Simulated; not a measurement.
Method: DFT PBE, scalar-relativistic, plane waves, PAW. All cells share a 420 eV cutoff and Γ-centred k meshes spaced about 0.3 Å⁻¹ or finer (0.25 for metals, 2π included). No spin polarisation.

These are static total energies at zero pressure.

Compare these two cells of Be3Se2S, each relaxed at this level.

A.

```xyz
6
Lattice="3.5930 0.0000 0.0000 -1.7965 3.1116 0.0000 0.0000 0.0000 8.7950" Properties=species:S:1:pos:R:3 pbc="T T T"
Be    0.0000    2.0744    8.1483
Be    0.0000    0.0000    2.1104
Be    1.7965    1.0372    5.1299
Se    0.0000    2.0744    5.9021
Se    1.7965    1.0372    2.8932
S     0.0000    0.0000    0.0024
```

B.

```xyz
6
Lattice="-1.7953 5.3853 2.5368 1.7953 -5.3853 2.5368 1.7953 5.3853 -2.5368" Properties=species:S:1:pos:R:3 pbc="T T T"
Be    0.0000    1.7222    1.2236
Be    1.7953    3.6631   -1.3132
Be    0.0000    5.3853    1.3562
Se    0.0000    3.6033    0.0012
Se    0.0000    7.1674    0.0012
S     0.0000    0.0000    5.0731
```

Task: Which arrangement of the elements on these sites is preferred, and by what margin?

Result: B is lower, by 8 meV/atom. The two share one framework of sites and differ in which element sits where. A has Se and S ordered on zinc blende sites, space group P3m1 (No. 156), 16.4 Å³/atom and a gap of 2.61 eV on its mesh; B has Se and S ordered on zinc blende sites, space group Imm2 (No. 44), 16.4 Å³/atom and a gap of 2.68 eV. Counting S or Se atoms around Be (for each partner element, those within 1.25 times its shortest distance or 1.15 times the sum of covalent radii, where it is the nearest in units of that sum or under 1.3), A and B both have Be 4. In A, around Be on its first site lie 3 S at 2.17 Å and 1 Se at 2.25 Å; Se on its first site is surrounded by 4 Be at 2.21–2.25 Å; S is surrounded by 4 Be at 2.11–2.17 Å; 3 more sites not described. In B, around Be on a site of symmetry m lie 1 S at 2.11 Å and 3 Se at 2.23–2.24 Å; Se has 4 Be at 2.23–2.24 Å; S is surrounded by 4 Be at 2.11–2.15 Å; 1 more site not described. Both come from trial cells of a structure search.

Kohn–Sham gaps at this level usually fall short of measured ones. With atoms moved at random, B came back. A had no clear such test and can be a saddle point.

Wall-clock times, where recorded: PBE cell relaxation (2 runs, 6 atoms), 13 to 53 s each on one thread; PBE phonon run, 6.5 min on 3 threads. They ran on Intel Xeon 6975P-C (Granite Rapids). Launch command of the longest: `dft run input.yaml --threads 3 --pin off --max-ram 7680MiB --backend cpu --events-out ev --progress --plain --runs-dir out`. The times give a sense of scale, and aren't a controlled comparison. The hosts were shared, and the program was a development build.
